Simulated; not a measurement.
## Cd₃SO₂, before and after

This trial cell of Cd₃SO₂ was written down by chemical analogy (P3m1, No. 156). Its size is a guess.

start.cif

```cif
data_structure
_symmetry_space_group_name_H-M 'P3m1'
_symmetry_Int_Tables_number 156
_cell_length_a 3.7900
_cell_length_b 3.7900
_cell_length_c 9.2700
_cell_angle_alpha 90.000
_cell_angle_beta 90.000
_cell_angle_gamma 120.000
_cell_volume 115.32
loop_
_atom_site_label
_atom_site_type_symbol
_atom_site_symmetry_multiplicity
_atom_site_Wyckoff_symbol
_atom_site_fract_x
_atom_site_fract_y
_atom_site_fract_z
_atom_site_occupancy
Cd1 Cd 1 c 0.66667 0.33333 0.91670 1
Cd2 Cd 1 a 0.00000 0.00000 0.25000 1
Cd3 Cd 1 b 0.33333 0.66667 0.58330 1
S1 S 1 a 0.00000 0.00000 0.00000 1
O1 O 1 c 0.66667 0.33333 0.66670 1
O2 O 1 b 0.33333 0.66667 0.33330 1
```

These are results of DFT PBE, scalar-relativistic, plane waves, PAW, not measurements. Cutoff 420 eV, Gaussian smearing, Γ-centred meshes. Cell and atoms relax first on a coarse mesh, the cell is then made exact in the group found at 0.06 to 0.08 Å, and last on a converged mesh; the steps can't lower the symmetry of their start. No spin polarisation.

end.cif

```cif
data_structure
_symmetry_space_group_name_H-M 'P3m1'
_symmetry_Int_Tables_number 156
_cell_length_a 3.7943
_cell_length_b 3.7943
_cell_length_c 9.4319
_cell_angle_alpha 90.000
_cell_angle_beta 90.000
_cell_angle_gamma 120.000
_cell_volume 117.59
loop_
_atom_site_label
_atom_site_type_symbol
_atom_site_symmetry_multiplicity
_atom_site_Wyckoff_symbol
_atom_site_fract_x
_atom_site_fract_y
_atom_site_fract_z
_atom_site_occupancy
Cd1 Cd 1 c 0.66667 0.33333 0.88325 1
Cd2 Cd 1 a 0.00000 0.00000 0.27905 1
Cd3 Cd 1 b 0.33333 0.66667 0.58244 1
S1 S 1 a 0.00000 0.00000 0.00826 1
O1 O 1 c 0.66667 0.33333 0.64973 1
O2 O 1 b 0.33333 0.66667 0.34727 1
```

The symmetry stays P3m1 (No. 156). The volume per atom grows by 2.0 %, from 19.2 to 19.6 Å³. The shortest distance goes from 2.32 Å (Cd–O and Cd–S) to 2.20 Å (Cd–O).

| Item | Value |
| --- | --- |
| Volume per atom | 19.60 Å³ |
| Density | 5.67 g/cm³ |
| Energy over the elements | −0.81 eV/atom |
| Gap on the 12×12×4 mesh of the 6-atom cell | 0 eV (the bands overlap slightly) |

Formation energies are uncorrected and refer to the elements' standard structures at the same level (O₂ as a molecule).

The last run used Gaussian smearing of 0.10 eV. The zero gap may come from the functional, which often closes small gaps. The reference form of S is held partly by dispersion forces, which this level lacks. A later test with randomly moved atoms came back to the same energy, though modes that don't fit the test's cell weren't probed. Another cell of the same search, in Cmc2_1, lies 66 meV/atom lower, so this cell isn't the stable form at this level.

Wall times, where recorded: PBE single point (2 runs, 6 atoms), 20 to 21 s each; PBE cell relaxation (3 runs, 6 to 12 atoms), 17 s to 7.3 min each. They ran on one thread of Intel Xeon Platinum 8375C (Ice Lake). Launch command: `dft run input.yaml --threads 1 --pin off --max-ram 2560MiB --backend cpu --events-out ev --progress --plain --runs-dir out`. Each time covers all that its run computed. The hosts were shared, so the times are rough. The program was a development build.
